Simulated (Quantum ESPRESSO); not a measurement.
# H on fcc sites of Ni(111), stepped through the coverage, part 8 of 10

Aim: how the results for H on fcc sites of Ni(111) change with the coverage.

Quantum ESPRESSO 7.5; plane-wave DFT, PBE, GBRV ultrasoft pseudopotentials.

So far. Step 8 (Ground state, 0.1667 ML): Inside the slab this potential holds the local part of the pseudopotentials, which can be repulsive at the nuclei; only its value in the vacuum has a meaning of its own. Step 9 (Relaxation with pw.x, 0.75 ML): The relaxation lowers the energy by 7 meV an atom. On the free atoms the largest force ends at 0.031 eV/Å.

### Step 10. Ground state, 0.75 ML

Input file m6.esm.in:

```
&control
  prefix = 'm6.esm'
  outdir = './out'
  pseudo_dir = './pseudo'
  calculation = 'scf'
  tprnfor = .true.
/
&system
  ibrav = 0
  nat = 15
  ntyp = 2
  ecutwfc = 40
  ecutrho = 200
  occupations = 'smearing'
  smearing = 'mv'
  degauss = 0.02
  assume_isolated = 'esm'
  esm_bc = 'bc1'
  nspin = 2
  starting_magnetization(1) = 0.12
/
&electrons
  conv_thr = 1e-07
  mixing_beta = 0.25
  electron_maxstep = 160
  mixing_mode = 'local-TF'
  mixing_ndim = 12
/
ATOMIC_SPECIES
  Ni  58.6934  ni_pbe_v1.4.uspp.F.UPF
  H   1.0080  h_pbe_v1.4.uspp.F.UPF
CELL_PARAMETERS angstrom
  4.97456844933298 0.00000000000000 0.00000000000000
  2.48728422466649 4.30810264998692 0.00000000000000
  0.00000000000000 0.00000000000000 18.82603589454892
ATOMIC_POSITIONS crystal
  Ni  -0.000000000000 0.500000000000 -0.131648843750
  Ni  0.500000000000 0.000000000000 -0.131648843750
  Ni  0.500000000000 0.500000000000 -0.131648843750
  Ni  0.000000000000 0.000000000000 -0.131648843750
  Ni  0.166666666700 0.666666666700 -0.023773820250
  Ni  0.666666666700 0.166666666700 -0.023773820250
  Ni  0.666666666700 0.666666666700 -0.023773820250
  Ni  0.166666666700 0.166666666700 -0.023773820250
  Ni  0.834360294400 0.331279411100 0.084428354650
  Ni  0.331279411100 0.834360294400 0.084428354650
  Ni  0.333333333300 0.333333333300 0.086619580150
  Ni  0.834360294400 0.834360294400 0.084428354650
  H   0.003325806800 0.498337096600 0.131648843750
  H   0.498337096600 0.003325806800 0.131648843750
  H   0.498337096600 0.498337096600 0.131648843750
K_POINTS automatic
  5 5 1 0 0 0
```

On the command line:

```sh
> OMP_NUM_THREADS=1 mpirun -n 16 pw.x -nk 2 -in m6.esm.in > m6.esm.out
```

What it wrote:

```text
[banner, memory and clock lines left out]
Program PWSCF v.7.5 starts
[...]
Message from routine setup:
[...]
number of electrons       =       219.00
     number of Kohn-Sham states=          132
     kinetic-energy cutoff     =      40.0000  Ry
     charge density cutoff     =     200.0000  Ry
[...]
number of k points=     5  Marzari-Vanderbilt smearing, width (Ry)=  0.0200
[...]
Dense  grid:   129965 G-vectors     FFT dimensions: (  45,  45, 162)
[...]
negative rho (up, down):  3.299E-03 2.561E-03
     Starting wfcs are  159 randomized atomic wfcs
[...]
negative rho (up, down):  3.688E-01 3.746E-01
[...]
estimated scf accuracy    <    1336.08660193 Ry
     total magnetization       =     3.97 Bohr mag/cell
     absolute magnetization    =     4.65 Bohr mag/cell
[...]
negative rho (up, down):  2.837E-01 2.843E-01
[...]
estimated scf accuracy    <    3731.61584921 Ry
     total magnetization       =     4.00 Bohr mag/cell
     absolute magnetization    =     5.28 Bohr mag/cell
[...]
negative rho (up, down):  1.233E+00 1.361E+00
[...]
estimated scf accuracy    <    2070.22813722 Ry
     total magnetization       =     4.43 Bohr mag/cell
     absolute magnetization    =     5.46 Bohr mag/cell
[...]
negative rho (up, down):  1.859E+00 2.081E+00
[...]
estimated scf accuracy    <    2789.92926130 Ry
     total magnetization       =     3.92 Bohr mag/cell
     absolute magnetization    =     4.28 Bohr mag/cell
[...]
negative rho (up, down):  1.794E+00 1.998E+00
[...]
estimated scf accuracy    <    2219.47885277 Ry
     total magnetization       =     7.58 Bohr mag/cell
     absolute magnetization    =     8.49 Bohr mag/cell
[...]
negative rho (up, down):  1.684E+00 1.855E+00
[...]
estimated scf accuracy    <    2135.92332205 Ry
     total magnetization       =    12.23 Bohr mag/cell
     absolute magnetization    =    12.69 Bohr mag/cell
[...]
negative rho (up, down):  1.636E+00 1.788E+00
[...]
estimated scf accuracy    <    1223.58580896 Ry
     total magnetization       =    10.92 Bohr mag/cell
     absolute magnetization    =    11.14 Bohr mag/cell
[...]
negative rho (up, down):  1.433E+00 1.494E+00
[...]
estimated scf accuracy    <     992.31618550 Ry
     total magnetization       =    13.82 Bohr mag/cell
     absolute magnetization    =    14.15 Bohr mag/cell
[...]
negative rho (up, down):  1.345E+00 1.372E+00
[...]
estimated scf accuracy    <    1562.45489837 Ry
     total magnetization       =     6.42 Bohr mag/cell
     absolute magnetization    =     9.40 Bohr mag/cell
[...]
negative rho (up, down):  1.288E+00 1.317E+00
[...]
estimated scf accuracy    <    1165.61097186 Ry
     total magnetization       =     9.03 Bohr mag/cell
     absolute magnetization    =    12.41 Bohr mag/cell
[...]
negative rho (up, down):  1.230E+00 1.255E+00
[...]
estimated scf accuracy    <     643.62243638 Ry
     total magnetization       =    19.78 Bohr mag/cell
     absolute magnetization    =    21.10 Bohr mag/cell
[...]
negative rho (up, down):  1.311E+00 1.322E+00
[...]
estimated scf accuracy    <     658.92535126 Ry
     total magnetization       =    20.53 Bohr mag/cell
     absolute magnetization    =    22.09 Bohr mag/cell
[...]
negative rho (up, down):  1.642E-03 1.429E-03
[...]
estimated scf accuracy    <       0.00005833 Ry
     total magnetization       =     7.34 Bohr mag/cell
     absolute magnetization    =     8.40 Bohr mag/cell
[...]
negative rho (up, down):  1.552E-03 1.349E-03
[...]
estimated scf accuracy    <       0.00012904 Ry
     total magnetization       =     7.35 Bohr mag/cell
     absolute magnetization    =     8.42 Bohr mag/cell
[...]
negative rho (up, down):  1.132E-03 1.174E-03
[...]
estimated scf accuracy    <       0.00001906 Ry
     total magnetization       =     7.36 Bohr mag/cell
     absolute magnetization    =     8.44 Bohr mag/cell
[...]
negative rho (up, down):  1.036E-03 1.145E-03
[...]
estimated scf accuracy    <       0.00001467 Ry
     total magnetization       =     7.35 Bohr mag/cell
     absolute magnetization    =     8.43 Bohr mag/cell
[...]
negative rho (up, down):  8.925E-04 1.102E-03
[...]
estimated scf accuracy    <       0.00000536 Ry
     total magnetization       =     7.36 Bohr mag/cell
     absolute magnetization    =     8.43 Bohr mag/cell
[...]
negative rho (up, down):  9.101E-04 1.086E-03
[...]
estimated scf accuracy    <       0.00001014 Ry
     total magnetization       =     7.37 Bohr mag/cell
     absolute magnetization    =     8.44 Bohr mag/cell
[...]
negative rho (up, down):  8.573E-04 1.036E-03
[...]
estimated scf accuracy    <       0.00000070 Ry
     total magnetization       =     7.36 Bohr mag/cell
     absolute magnetization    =     8.44 Bohr mag/cell
[...]
negative rho (up, down):  8.582E-04 1.055E-03
[...]
estimated scf accuracy    <       0.00000026 Ry
     total magnetization       =     7.37 Bohr mag/cell
     absolute magnetization    =     8.45 Bohr mag/cell
[...]
negative rho (up, down):  8.605E-04 1.046E-03
[...]
estimated scf accuracy    <       0.00000022 Ry
     total magnetization       =     7.37 Bohr mag/cell
     absolute magnetization    =     8.45 Bohr mag/cell
[...]
negative rho (up, down):  8.732E-04 1.056E-03
[...]
the Fermi energy is    -5.0894 ev
!    total energy              =   -4122.55964174 Ry
     estimated scf accuracy    <       0.00000008 Ry
     smearing contrib. (-TS)   =      -0.00290412 Ry
     internal energy E=F+TS    =   -4122.55673761 Ry
[...]
one-electron contribution =   27111.82065023 Ry
     hartree contribution      =  -13597.80276232 Ry
     xc contribution           =    -428.52850481 Ry
     ewald contribution        =  -17208.04612071 Ry
     total magnetization       =     7.37 Bohr mag/cell
     absolute magnetization    =     8.45 Bohr mag/cell
     convergence has been achieved in  80 iterations
     negative rho (up, down):  8.732E-04 1.056E-03
[...]
Total force =     0.020457     Total SCF correction =     0.002923
[...]
```

Elapsed: 5.4 min, on 16 MPI ranks of Arm Neoverse V2, shared host; peak memory 1.7 GiB; 86 min of CPU time.

This step gave:

```
free energy                                                    : -56090.2814 eV
Fermi energy                                                   : -5.089 eV
vacuum line at the lower end of the cell, over the Fermi level : 5.095 eV
vacuum line at the upper end of the cell, over the Fermi level : 5.083 eV
```

Inside the slab this potential holds the local part of the pseudopotentials, which can be repulsive at the nuclei; only its value in the vacuum has a meaning of its own.

(Part 8 of 10 ends here.)

[Logs are printed without paths, hosts, clocks, repeated set-up lines and the standing remarks that a program may print on its own settings, such as how far it seeks lower states.]

[Hosts, paths, dates, database ids (printed as entryN), source tags and the programs' standing remarks are cut or masked in the printed files.]

[Maps of the electrostatic potential energy from the unnamed code leave out the sawtooth potential of an applied field or a dipole correction, so their vacuum need not be flat; planar profiles and work functions include it.]
